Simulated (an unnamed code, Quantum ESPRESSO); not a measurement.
# Li(100), 5 layers, one monolayer of B on hollow sites: vacuum level and surface dipole, part 3 of 6

How much energy does it take to lift an electron out of Li(100), 5 layers, one monolayer of B on hollow sites, and how far do the settings matter?

Quantum ESPRESSO 7.5; plane-wave DFT, PBE, GBRV ultrasoft pseudopotentials; geometry and cross-check by the unnamed code with PAW datasets.

So far. Step 4 (Potential by pp.x): The vacuum is flat to 0.4 meV/Å, so its level is well defined. Inside the slab the curve depends on the local part of the pseudopotentials; only the vacuum level has a meaning of its own. Step 5 (Macroscopic average): Where the running mean is not flat inside, average.x's window, rounded to the grid, doesn't match the spacings there.

**6. Density by pp.x**

plot_num = 0 writes the valence density.

Contents of rho.in:

```
&inputpp
  prefix = 'scf'
  outdir = './out'
  filplot = 'rho.dat'
  plot_num = 0
/
```

Command:

```bash
$ OMP_NUM_THREADS=1 mpirun -n 2 pp.x -in rho.in > rho.out
```

Output:

```text
[banner, memory and clock lines left out]
Program POST-PROC v.7.5 starts

          URL

     ./out/scf.save/

     IMPORTANT: XC functional enforced from input :
     Exchange-correlation= PBE
                           (   1   4   3   4   0   0   0)
     Any further DFT definition will be discarded
     Please, verify this is what you really want

     negative rho (up, down):  2.583E-05 0.000E+00

     Adding external electric field

     Computed dipole along edir(3) :
        Dipole               -0.2062 Ry au,         -0.5241 Debye
        Dipole field         -0.0012 Ry au,

        Potential amp.        0.1144 Ry
        Total length         47.1313 bohr

     Calling punch_plot, plot_num =   0
     Writing data to file  rho.dat
     Message from routine chdens:
     namelist plot not found or invalid, exiting
```

Read from the output:

```
electrons by integration : 18.00 e
```

The valence density, planar mean oscillates, so the rows of the table below give means over windows of 1.73 Å about each position, cut where the curve ends. Its maxima inside the range that stand out by 2 % of the span (Å: e/Å³): 8.3: 0.375, 10.0: 0.383, 11.8: 0.385, 13.5: 0.369, 15.7: 0.526. Its minima: 9.1: 0.0533, 10.9: 0.0511, 12.7: 0.0479, 14.1: 0.0540.

Mean over planes. Table of valence density, planar mean by z; means over each step:

z (Å), valence density, planar mean (e/Å³) and a bar:
```
     2.59      0.000 
     4.32      0.000 
     6.05      0.004 #
     7.78      0.118 #####################
     9.51      0.142 #########################
    11.24      0.143 #########################
    12.97      0.138 ########################
    14.70      0.135 ########################
    16.43      0.171 ##############################
    18.16      0.004 #
    19.89      0.000 
    21.62      0.000
```

Valence density in the ca plane at fractional y = 0.500, with atoms of Li and B within 0.2 Å of it. It is the smooth field of the valence electrons, not physical close to the nuclei.

Ten steps, logarithmic in the rise over the least value, from '0' (0 e/Å³) to '9' (11 e/Å³), each cell a mean:
```
00000000000000000000111110000000000000000000
00000000000000000001122210000000000000000000
00000122100000012111233321000000000000000000
00000287200000168512333331000000000000000000
00000399300011179622333331000000000000000000
00000144100000135211233321000000000000000000
00000000000000000011222211000000000000000000
00000000000000000001111110000000000000000000
00000000000000000000111100000000000000000000
```
Columns run along c (16.0 Å, from fractional 0.30 to 0.91 of the cell), rows up along a (3.5 Å). Atoms in or near the plane, at fractional coordinates: Li at (0.39, 0.50), Li at (0.52, 0.50), B at (0.60, 0.50).

The density integrates to 18.000 electrons, as the 18 of the input ask.

**7. Projected density of states**

projwfc.x splits the states by atom and orbital; the spilling says how much the atomic basis misses.

Contents of pdos.in:

```
&projwfc
  prefix = 'scf'
  outdir = './out'
  filpdos = 'pdos'
  Emin = -9.957
  Emax = 2.043
  DeltaE = 0.1
  ngauss = 0
  degauss = 0.01
/
```

Command:

```bash
$ OMP_NUM_THREADS=1 mpirun -n 2 projwfc.x -in pdos.in > pdos.out
```

Output:

```text
[banner, memory and clock lines left out]
Program PROJWFC v.7.5 starts

          URL

     ./out/scf.save/

     IMPORTANT: XC functional enforced from input :
     Exchange-correlation= PBE
                           (   1   4   3   4   0   0   0)
     Any further DFT definition will be discarded
     Please, verify this is what you really want

     negative rho (up, down):  2.583E-05 0.000E+00

     Adding external electric field

     Computed dipole along edir(3) :
        Dipole               -0.2062 Ry au,         -0.5241 Debye
        Dipole field         -0.0012 Ry au,

        Potential amp.        0.1144 Ry
        Total length         47.1313 bohr

     Gaussian broadening (read from input): ngauss,degauss=   0    0.010000

     Calling projwave ....

  Problem Sizes
  natomwfc =           29
  nbnd     =           13
  nkstot   =           34
  npwx     =         4610
  nkb      =           53

     Atomic states used for projection
     (read from pseudopotential files):

     state #   1: atom   1 (Li ), wfc  1 (l=0 m= 1)
     state #   2: atom   1 (Li ), wfc  2 (l=0 m= 1)
     state #   3: atom   1 (Li ), wfc  3 (l=1 m= 1)
     state #   4: atom   1 (Li ), wfc  3 (l=1 m= 2)
     state #   5: atom   1 (Li ), wfc  3 (l=1 m= 3)
     state #   6: atom   2 (Li ), wfc  1 (l=0 m= 1)
     state #   7: atom   2 (Li ), wfc  2 (l=0 m= 1)
     state #   8: atom   2 (Li ), wfc  3 (l=1 m= 1)
     state #   9: atom   2 (Li ), wfc  3 (l=1 m= 2)
     state #  10: atom   2 (Li ), wfc  3 (l=1 m= 3)
     state #  11: atom   3 (Li ), wfc  1 (l=0 m= 1)
     state #  12: atom   3 (Li ), wfc  2 (l=0 m= 1)
     state #  13: atom   3 (Li ), wfc  3 (l=1 m= 1)
     state #  14: atom   3 (Li ), wfc  3 (l=1 m= 2)
     state #  15: atom   3 (Li ), wfc  3 (l=1 m= 3)
     state #  16: atom   4 (Li ), wfc  1 (l=0 m= 1)
     state #  17: atom   4 (Li ), wfc  2 (l=0 m= 1)
     state #  18: atom   4 (Li ), wfc  3 (l=1 m= 1)
     state #  19: atom   4 (Li ), wfc  3 (l=1 m= 2)
     state #  20: atom   4 (Li ), wfc  3 (l=1 m= 3)
     state #  21: atom   5 (Li ), wfc  1 (l=0 m= 1)
     state #  22: atom   5 (Li ), wfc  2 (l=0 m= 1)
     state #  23: atom   5 (Li ), wfc  3 (l=1 m= 1)
     state #  24: atom   5 (Li ), wfc  3 (l=1 m= 2)
     state #  25: atom   5 (Li ), wfc  3 (l=1 m= 3)
     state #  26: atom   6 (B  ), wfc  1 (l=0 m= 1)
     state #  27: atom   6 (B  ), wfc  2 (l=1 m= 1)
     state #  28: atom   6 (B  ), wfc  2 (l=1 m= 2)
     state #  29: atom   6 (B  ), wfc  2 (l=1 m= 3)

[... projections of each state ...]
Lowdin Charges:

     Atom #   1: total charge =   2.8751, s =  2.3132,
     Atom #   1: total charge =   2.8751, p =  0.5618, pz=  0.1034, px=  0.2292, py=  0.2292,
     Atom #   2: total charge =   3.1332, s =  2.2408,
     Atom #   2: total charge =   3.1332, p =  0.8924, pz=  0.3249, px=  0.2838, py=  0.2838,
     Atom #   3: total charge =   2.9928, s =  2.2234,
     Atom #   3: total charge =   2.9928, p =  0.7694, pz=  0.2166, px=  0.2764, py=  0.2764,
     Atom #   4: total charge =   3.0188, s =  2.2150,
     Atom #   4: total charge =   3.0188, p =  0.8038, pz=  0.3461, px=  0.2289, py=  0.2289,
     Atom #   5: total charge =   3.0803, s =  2.2003,
     Atom #   5: total charge =   3.0803, p =  0.8800, pz=  0.1835, px=  0.3482, py=  0.3482,
     Atom #   6: total charge =   2.8804, s =  1.2085,
     Atom #   6: total charge =   2.8804, p =  1.6720, pz=  0.4666, px=  0.6027, py=  0.6027,
     Spilling Parameter:   0.0011
```

Read from the output:

```
spilling of the projection : 0.0011
```

Projected DOS an atom over height of the atomic layer and energy from the Fermi level. Columns are the atomic layers from the bottom up.

Values in states/eV, 22 rows by 5 columns, each cell a mean:
```
0.89 0.57 0.59 0.43 0.72
0.71 0.47 0.40 0.31 0.83
0.43 0.43 0.33 0.30 0.86
0.49 0.63 0.51 0.27 0.49
0.30 0.34 0.30 0.27 0.70
0.34 0.39 0.36 0.44 0.67
0.30 0.44 0.41 0.39 0.32
0.12 0.19 0.16 0.09 0.02
0.16 0.24 0.22 0.12 0.01
0.13 0.18 0.16 0.09 0.01
0.01 0.01 0.01 0.00 0.00
0.00 0.00 0.00 0.00 0.00
0.00 0.00 0.00 0.01 0.05
0.00 0.00 0.00 0.05 0.21
0.00 0.00 0.00 0.07 0.31
0.00 0.00 0.01 0.15 0.62
0.00 0.00 0.01 0.17 0.53
0.00 0.00 0.01 0.15 0.35
0.00 0.00 0.00 0.02 0.03
0.00 0.00 0.00 0.00 0.00
0.00 0.00 0.00 0.00 0.00
0.00 0.00 0.00 0.00 0.00
```
Columns: height of the atomic layer (Å) from 8.3 to 15.7 (not evenly spaced); rows upwards: energy from the Fermi level (eV) from -8.00 to 0.900.

The atomic orbitals miss 0.1 % of the occupied states; for empty states the projections can miss much more.

**8. Self-consistent run: open boundaries by the effective screening medium**

The effective screening medium with bc1 puts vacuum on both sides and removes the images along the normal. The slab must sit about z = 0, symmetry is kept, and the .esm1 file holds the planar potential.

Contents of esm.in:

```
&control
  prefix = 'esm'
  outdir = './out'
  pseudo_dir = './pseudo'
  calculation = 'scf'
  tprnfor = .true.
/
&system
  ibrav = 0
  nat = 6
  ntyp = 2
  ecutwfc = 40
  ecutrho = 200
  occupations = 'smearing'
  smearing = 'mv'
  degauss = 0.02
  assume_isolated = 'esm'
  esm_bc = 'bc1'
/
&electrons
  conv_thr = 1e-07
  mixing_beta = 0.4
  electron_maxstep = 120
  mixing_mode = 'local-TF'
/
ATOMIC_SPECIES
  Li  6.9400  li_pbe_v1.4.uspp.F.UPF
  B   10.8100  b_pbe_v1.4.uspp.F.UPF
CELL_PARAMETERS angstrom
  3.49000000000000 0.00000000000000 0.00000000000000
  0.00000000000000 3.49000000000000 0.00000000000000
  0.00000000000000 0.00000000000000 25.98000000000000
ATOMIC_POSITIONS crystal
  Li  0.000000000000 0.000000000000 -0.142222687549
  Li  0.500000000000 0.500000000000 -0.075055635949
  Li  0.000000000000 0.000000000000 -0.007888584349
  Li  0.500000000000 0.500000000000 0.057334936762
  Li  0.000000000000 0.000000000000 0.141967321818
  B   0.500000000000 0.500000000000 0.142222687549
K_POINTS automatic
  8 8 1 0 0 0
```

Command:

```bash
$ OMP_NUM_THREADS=1 mpirun -n 2 pw.x -nk 2 -in esm.in > esm.out
```

Output:

```text
[banner, memory and clock lines left out]
Program PWSCF v.7.5 starts
[citation notice left out]

[...]
Message from routine setup:
[...]
bravais-lattice index     =            0
     lattice parameter (alat)  =       6.5951  a.u.
     unit-cell volume          =    2135.4362 (a.u.)^3
     number of atoms/cell      =            6
     number of atomic types    =            2
     number of electrons       =        18.00
     number of Kohn-Sham states=           13
     kinetic-energy cutoff     =      40.0000  Ry
     charge density cutoff     =     200.0000  Ry
     scf convergence threshold =      1.0E-07
     mixing beta               =       0.4000
     number of iterations used =            8  local-TF  mixing
     Exchange-correlation=  SLA  PW   PBX  PBC
                           (   1   4   3   4   0   0   0)

     Effective Screening Medium Method
     Boundary Conditions: Vacuum-Slab-Vacuum
     total charge in unit cell        =   0.0000
     grid points for fit at edges     =        4

[...]
PseudoPot. # 1 for Li read from file:
     ./pseudo/li_pbe_v1.4.uspp.F.UPF
     Pseudo is Ultrasoft, Zval =  3.0
     Generated by new atomic code, or converted to UPF format
     Using radial grid of  751 points,  5 beta functions with:
                l(1) =   0
                l(2) =   0
                l(3) =   0
                l(4) =   1
                l(5) =   1
     Q(r) pseudized with 10 coefficients,  rinner =    1.150   1.150   1.150

     PseudoPot. # 2 for B  read from file:
     ./pseudo/b_pbe_v1.4.uspp.F.UPF
     Pseudo is Ultrasoft + core correction, Zval =  3.0
     Generated by new atomic code, or converted to UPF format
     Using radial grid of  781 points,  4 beta functions with:
                l(1) =   0
                l(2) =   0
                l(3) =   1
                l(4) =   1
     Q(r) pseudized with  8 coefficients,  rinner =    1.100   1.100   1.100

     atomic species   valence    mass     pseudopotential
     Li                3.00     6.94000     Li( 1.00)
     B                 3.00    10.81000     B ( 1.00)

      8 Sym. Ops. (no inversion) found

[...]
number of k points=    15  Marzari-Vanderbilt smearing, width (Ry)=  0.0200
[...]
Dense  grid:   101765 G-vectors     FFT dimensions: (  30,  30, 225)

     Smooth grid:    73037 G-vectors     FFT dimensions: (  27,  27, 200)

     Initial potential from superposition of free atoms

     starting charge      15.7460, renormalised to      18.0000

     negative rho (up, down):  1.628E-04 0.000E+00
     Starting wfcs are   29 randomized atomic wfcs

     Self-consistent Calculation

     iteration #  1     ecut=    40.00 Ry     beta= 0.40
     Davidson diagonalization with overlap
     ethr =  1.00E-02,  avg # of iterations =  5.9

     negative rho (up, down):  4.989E-02 0.000E+00

     total energy              =     -81.27583009 Ry
     estimated scf accuracy    <      56.64313668 Ry

     iteration #  2     ecut=    40.00 Ry     beta= 0.40
[...]
negative rho (up, down):  6.259E-01 0.000E+00

[...]
total energy              =     -68.09195459 Ry
     estimated scf accuracy    <      49.74412997 Ry

     iteration #  3     ecut=    40.00 Ry     beta= 0.40
[...]
c_bands:  3 eigenvalues not converged
     c_bands:  1 eigenvalues not converged
     c_bands:  5 eigenvalues not converged
     c_bands:  4 eigenvalues not converged
     c_bands:  4 eigenvalues not converged
     c_bands:  4 eigenvalues not converged
[...]
negative rho (up, down):  3.027E-01 0.000E+00

[...]
total energy              =     -80.72047512 Ry
     estimated scf accuracy    <      29.81862243 Ry

     iteration #  4     ecut=    40.00 Ry     beta= 0.40
[...]
negative rho (up, down):  9.300E-02 0.000E+00

[...]
total energy              =     -75.88483136 Ry
     estimated scf accuracy    <      19.39527646 Ry

     iteration #  5     ecut=    40.00 Ry     beta= 0.40
[...]
negative rho (up, down):  9.515E-02 0.000E+00

[...]
total energy              =     -78.91069251 Ry
     estimated scf accuracy    <       6.94055478 Ry

     iteration #  6     ecut=    40.00 Ry     beta= 0.40
[...]
negative rho (up, down):  8.839E-02 0.000E+00

[...]
total energy              =     -78.96829279 Ry
     estimated scf accuracy    <       7.05753315 Ry

[...]
iteration # 68     ecut=    40.00 Ry     beta= 0.40
[...]
negative rho (up, down):  8.146E-05 0.000E+00

[...]
total energy              =     -78.48226413 Ry
     estimated scf accuracy    <       0.00000213 Ry

     iteration # 69     ecut=    40.00 Ry     beta= 0.40
[...]
negative rho (up, down):  3.779E-05 0.000E+00

[...]
total energy              =     -78.48226906 Ry
     estimated scf accuracy    <       0.00000093 Ry

     iteration # 70     ecut=    40.00 Ry     beta= 0.40
[...]
negative rho (up, down):  9.134E-06 0.000E+00

[...]
total energy              =     -78.48226743 Ry
     estimated scf accuracy    <       0.00000045 Ry

     iteration # 71     ecut=    40.00 Ry     beta= 0.40
[...]
negative rho (up, down):  2.572E-05 0.000E+00

[...]
End of self-consistent calculation

          k = 0.0000 0.0000 0.0000 (  9163 PWs)   bands (ev):

   -51.0165 -50.3790 -50.2216 -50.0891 -49.2600 -10.1388  -6.8030  -5.7164
    -4.7003  -3.4126  -1.9416  -1.9415  -1.6196

          k = 0.0000 0.1250 0.0000 (  9165 PWs)   bands (ev):

   -51.0163 -50.3787 -50.2215 -50.0889 -49.2597 -10.0358  -6.6589  -5.5743
    -4.5594  -3.2974  -2.5536  -1.8381  -1.4472

[...]
the Fermi energy is    -3.7312 ev

!    total energy              =     -78.48226721 Ry
     estimated scf accuracy    <       0.00000005 Ry
     smearing contrib. (-TS)   =      -0.00042286 Ry
     internal energy E=F+TS    =     -78.48184435 Ry

     The total energy is F=E-TS. E is the sum of the following terms:
     one-electron contribution =     518.95563553 Ry
     hartree contribution      =    -267.64443598 Ry
     xc contribution           =     -19.42055735 Ry
     ewald contribution        =    -310.37248654 Ry

     convergence has been achieved in  71 iterations

     negative rho (up, down):  2.572E-05 0.000E+00

     Forces acting on atoms (cartesian axes, Ry/au):

     atom    1 type  1   force =     0.00000000    0.00000000   -0.00023693
     atom    2 type  1   force =     0.00000000    0.00000000    0.00420641
     atom    3 type  1   force =     0.00000000    0.00000000   -0.00406985
     atom    4 type  1   force =     0.00000000    0.00000000   -0.00092738
     atom    5 type  1   force =     0.00000000    0.00000000    0.00019965
     atom    6 type  2   force =     0.00000000    0.00000000    0.00073680

     Total force =     0.005980     Total SCF correction =     0.000202

[...]
```

This step gave:

| Item | Value |
| --- | --- |
| Fermi energy | -3.731 eV |
| vacuum line at the lower end of the cell, over the Fermi level | 2.920 eV |
| vacuum line at the upper end of the cell, over the Fermi level | 4.543 eV |

The potential energy, planar mean oscillates, so the rows of the table below give means over windows of 1.73 Å about each position, cut where the curve ends. Its maxima inside the range that stand out by 2 % of the span (Å: eV): -2.8: 0.668, -1.0: 0.811, 0.6: 0.386, 2.5: 2.35. Its minima: -3.7: -1.17, -2.0: -0.783, -0.1: -0.790, 1.4: -0.871, 3.7: -6.78.

Electrostatic potential energy of an electron; zero at the Fermi level. Table of potential energy, planar mean by z; means over each step:

z (Å), potential energy, planar mean (eV) and a bar from the least value:
```
   -12.06       2.92 #######################
   -10.33       2.92 #######################
    -8.60       2.92 #######################
    -6.87       2.88 #######################
    -5.14       2.04 ####################
    -3.41      -0.32 ##########
    -1.68      -0.05 ###########
     0.05      -0.21 ##########
     1.78       0.45 #############
     3.51      -2.68 
     5.24       3.51 ##########################
     6.97       4.53 ##############################
     8.70       4.54 ##############################
    10.43       4.54 ##############################
    12.16       4.54 ##############################
```

The vacuum levels are read from the outermost 0.7 Å of the cell on either side.

The run needed 71 iterations to bring the estimated error under 1e-07 Ry; the largest force on any atom, held or free, is 0.11 eV/Å.

The upper level is 4.543 eV against 4.540 eV from the periodic run.

(Continued in part 4 of 6.)

[Logs are printed without paths, hosts, clocks, repeated set-up lines and the standing remarks that a program may print on its own settings, such as how far it seeks lower states.]

[Hosts, paths, dates, database ids (printed as entryN), source tags and the programs' standing remarks are cut or masked in the printed files.]

[Maps of the electrostatic potential energy from the unnamed code leave out the sawtooth potential of an applied field or a dipole correction, so their vacuum need not be flat; planar profiles and work functions include it.]
